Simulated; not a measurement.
Level of theory: DFT PBE, scalar-relativistic, plane waves, PAW. All cells share a 420 eV cutoff and Γ-centred k meshes spaced at most about 0.3 Å⁻¹ (about 0.25 or finer for metals, 2π included). No spin polarisation.

Temperature and zero-point effects are left out.

Problem. Order these relaxed structures of Zr4InAs3 by energy, lowest first, with the energy over the lowest of them.
A.

```
Zr In As
1.0
     5.56090    0.00000    0.00000
     0.00000    5.56090    0.00000
     0.00000    0.00000    5.56090
Zr In As
4 1 3
Direct
  0.00000 0.00000 0.00000
  0.00000 0.50000 0.50000
  0.50000 0.00000 0.50000
  0.50000 0.50000 0.00000
  0.50000 0.50000 0.50000
  0.50000 0.00000 0.00000
  0.00000 0.50000 0.00000
  0.00000 0.00000 0.50000
```

B.

```
Zr In As
1.0
     3.73135    0.00000    0.00000
    -1.86567    3.23144    0.00000
     0.00000    0.00000   14.58408
Zr In As
4 1 3
Direct
  0.00000 0.00000 0.15310
  0.00000 0.00000 0.61680
  0.00000 0.00000 0.38320
  0.00000 0.00000 0.84690
  0.66667 0.33333 0.00000
  0.66667 0.33333 0.50000
  0.33333 0.66667 0.26542
  0.33333 0.66667 0.73458
```

C.

```
Zr In As
1.0
     1.89511    1.09414   13.91531
    -1.89511    1.09414   13.91531
     0.00000   -2.18829   13.91531
Zr In As
4 1 3
Direct
  0.38670 0.38670 0.38670
  0.12676 0.12676 0.12676
  0.61330 0.61330 0.61330
  0.87325 0.87325 0.87325
  0.00000 0.00000 0.00000
  0.24449 0.24449 0.24449
  0.50000 0.50000 0.50000
  0.75551 0.75551 0.75551
```

Solution. C (0 meV/atom), B (28 meV/atom), A (71 meV/atom). Forms: C R-3m; B P-6m2; A Pm-3m. Counting As atoms around In and Zr (those within 1.25 times the shortest such distance or 1.15 times the sum of covalent radii; the shortest distance is added where it is long for a bond; a slash parts the counts of unlike sites): C has Zr 3/6, In 6 from 4.3 Å; B has Zr 3/6, In 6 from 4.4 Å; A has Zr 4/6, In 12 from 3.9 Å. All come from invented guesses.

The k mesh leaves some 4 meV/atom of noise in the energy of each metallic cell. Cells relaxed within their symmetry can be saddle points. Some types were kept out of the candidates beforehand, so the set may lack a known form.
